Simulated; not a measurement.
Elements on the sites of an ideal wurtzite lattice, at a guessed lattice constant:

```xyz
20
Lattice="0.0000 0.0000 6.1560 0.0000 6.5818 0.0000 -9.5000 -3.2909 0.0000" Properties=species:S:1:pos:R:3 pbc="T T T"
Mg   -1.9000    5.4848    0.0000
Mg   -5.7000    1.0970    3.0780
Mg   -7.6000   -2.1939    3.0780
S    -7.6000    2.1939    2.3270
S    -3.8000    2.1939    2.3270
S    -5.7000   -1.0970    2.3270
S     0.0000    2.1939    2.3270
S    -1.9000    5.4848    2.3270
S    -5.7000    1.0970    5.4050
S    -1.9000    1.0970    5.4050
S    -3.8000    4.3879    5.4050
S    -7.6000   -2.1939    5.4050
S     0.0000    4.3879    5.4050
Zn   -7.6000    2.1939    0.0000
Zn   -3.8000    2.1939    0.0000
Zn   -5.7000   -1.0970    0.0000
Zn    0.0000    2.1939    0.0000
Zn   -1.9000    1.0970    3.0780
Zn   -3.8000    4.3879    3.0780
Zn    0.0000    4.3879    3.0780
```

Cell and atoms were relaxed without symmetry on coarser meshes and computed once more. These are results of an electronic-structure code, DFT PBE, scalar-relativistic, plane waves, PAW, not measurements.

Cutoff 420 eV; k points 4×4×3 on the computed 20-atom cell (Γ-centred); Gaussian smearing, width 0.02 eV; no spin polarisation.

The relaxation ran on 2×2×1 (shifted) k points with a smearing of 0.1 eV, from sites shaken by 0.02 Å.

What does the relaxation give?

A volume of 21.09 Å³/atom and a gap on the mesh of 2.41 eV. It lies 1.00 eV/atom below the elements' standard states (static lattices, no corrections for gases). The atoms leave their sites by 0.06 Å (root mean square) and 0.11 Å at most, and the cell stretches by up to 1.0 % at fixed volume.

```yaml
crystal:
  lattice:
    - [0.00003, 0.00068, 6.37976]
    - [-0.04745, 6.74483, 0.00073]
    - [-9.77825, -3.30393, -0.00041]
  atoms:
    - { symbol: Mg, position: [0.99969, 0.93370, 0.20000] }
    - { symbol: Mg, position: [0.49993, 0.46304, 0.59725] }
    - { symbol: Mg, position: [0.49939, 0.06649, 0.80324] }
    - { symbol: S, position: [0.37186, 0.72610, 0.80561] }
    - { symbol: S, position: [0.37082, 0.53410, 0.39244] }
    - { symbol: S, position: [0.37098, 0.11968, 0.59256] }
    - { symbol: S, position: [0.37141, 0.34114, 0.00588] }
    - { symbol: S, position: [0.38771, 0.93668, 0.19909] }
    - { symbol: S, position: [0.88766, 0.46478, 0.59986] }
    - { symbol: S, position: [0.87220, 0.27883, 0.20103] }
    - { symbol: S, position: [0.87103, 0.86697, 0.40755] }
    - { symbol: S, position: [0.88723, 0.06593, 0.80245] }
    - { symbol: S, position: [0.87167, 0.66048, 0.99478] }
    - { symbol: Zn, position: [0.00258, 0.72873, 0.79921] }
    - { symbol: Zn, position: [0.99991, 0.53471, 0.39951] }
    - { symbol: Zn, position: [0.00175, 0.12960, 0.60103] }
    - { symbol: Zn, position: [0.00101, 0.33483, 0.00001] }
    - { symbol: Zn, position: [0.50156, 0.27133, 0.20051] }
    - { symbol: Zn, position: [0.50079, 0.86348, 0.39662] }
    - { symbol: Zn, position: [0.50132, 0.66752, 0.00378] }
```

The final mesh leaves forces up to 0.04 eV/Å and stresses up to 0.4 GPa: the relaxation ran on a coarser mesh, so the cell's shape, its bonds and its energy belong partly to that mesh.

The gap is read on a mesh, which can miss the band edges, so it can be too wide.

Cost: 2 runs of about 4.8 core-minutes in all (earlier runs that led there not counted), on Arm Neoverse V1 (shared hosts).